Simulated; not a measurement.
ZnBr2, 3R-MoS2 type, relaxed with r2SCAN+rVV10. It is trigonal, R3m (No. 160); a = 3.628 Å, c = 19.642 Å in the conventional setting, 24.88 Å³ an atom. Around Zn lie 6 Br at 2.66 Å; around Br lie 3 Zn at 2.66 Å.

The axes x, y and z are those of this cell:
```xyz
3
Lattice="1.8140 1.0473 6.5474 -1.8140 1.0473 6.5474 0.0000 -2.0947 6.5474" Properties=species:S:1:pos:R:3 pbc="T T T"
Zn    0.0000    0.0000    0.0001
Br    0.0000    0.0000    8.1798
Br    0.0000    0.0000    4.9150
```

Unstrained: With PBE the valence top lies at T and the conduction bottom at Γ, 2.307 eV higher; the smallest vertical gap, at Γ, is 2.404 eV. r2SCAN gives an indirect gap of 2.898 eV, from T to Γ; the least direct gap is 2.996 eV at Γ. The HSE06 gap is indirect, 3.470 eV (T to Γ), below the direct gap of 3.574 eV at Γ. Meshes: PBE 8×8×8, r2SCAN 8×8×8, HSE06 6×6×6. Strains are changes of length per length. After each strain the atoms were relaxed again with r2SCAN+rVV10 within the symmetry that the strain leaves, so tilts or polar shifts that break it weren't tested; points keep the names that they have in the unstrained zone. Values at 0 K without nuclear motion; spin polarisation is off, and the phase may be a hypothetical one.

(1) Estimate what isotropic -1.5 % on every length does to the gap.

(2) Estimate what epitaxial -4.0 % in the xy plane, free normal strain +1.30 % does to the gap.

(3) Estimate what uniaxial +4.0 % along z, other directions held does to the gap.

(4) Estimate what isotropic -2.0 % on every length does to the gap.

(5) Apply epitaxial +0.5 % in the xy plane, free normal strain -0.16 %. How far does the gap move, against the unstrained cell?

(6) Order the strained cells by their HSE06 gap, smallest first.
A. isotropic -2.0 % on every length
B. uniaxial +4.0 % along z, other directions held
C. epitaxial +0.5 % in the xy plane
D. isotropic -1.5 % on every length
E. epitaxial -4.0 % in the xy plane

Results:

(1) PBE: the gap goes from 2.307 to 2.356 eV (+0.049 eV). r2SCAN: the gap goes from 2.898 to 2.963 eV (+0.065 eV). HSE06: the gap goes from 3.470 to 3.530 eV (+0.060 eV).

(2) PBE: the gap goes from 2.307 to 2.353 eV (+0.046 eV); the edges move from T → Γ to T → L. r2SCAN: the gap goes from 2.898 to 2.824 eV (-0.074 eV); the edges move from T → Γ to T → L. HSE06: the gap goes from 3.470 to 3.507 eV (+0.037 eV); the edges move from T → Γ to T → L.

(3) PBE: the gap goes from 2.307 to 2.342 eV (+0.035 eV). r2SCAN: the gap goes from 2.898 to 2.923 eV (+0.025 eV). HSE06: the gap goes from 3.470 to 3.499 eV (+0.029 eV).

(4) PBE: the gap goes from 2.307 to 2.372 eV (+0.065 eV). r2SCAN: the gap goes from 2.898 to 2.984 eV (+0.086 eV). HSE06: the gap goes from 3.470 to 3.550 eV (+0.080 eV).

(5) PBE: the gap goes from 2.307 to 2.286 eV (-0.021 eV). r2SCAN: the gap goes from 2.898 to 2.873 eV (-0.025 eV). HSE06: the gap goes from 3.470 to 3.446 eV (-0.024 eV).

(6) C (3.45 eV), B (3.50 eV), E (3.51 eV), D (3.53 eV), A (3.55 eV).

The runs are scalar-relativistic, without spin-orbit coupling.

Wall time of the runs with 3 atoms in the input: PBE single point (6 runs), 4.4 to 8.7 s each; r2SCAN single point (6 runs), 9.3 to 16 s each; HSE06 single point (6 runs), 4.1 to 6.6 min each. They ran on 2 threads (processor not recorded). This isn't a like-for-like benchmark. The program was a development build.
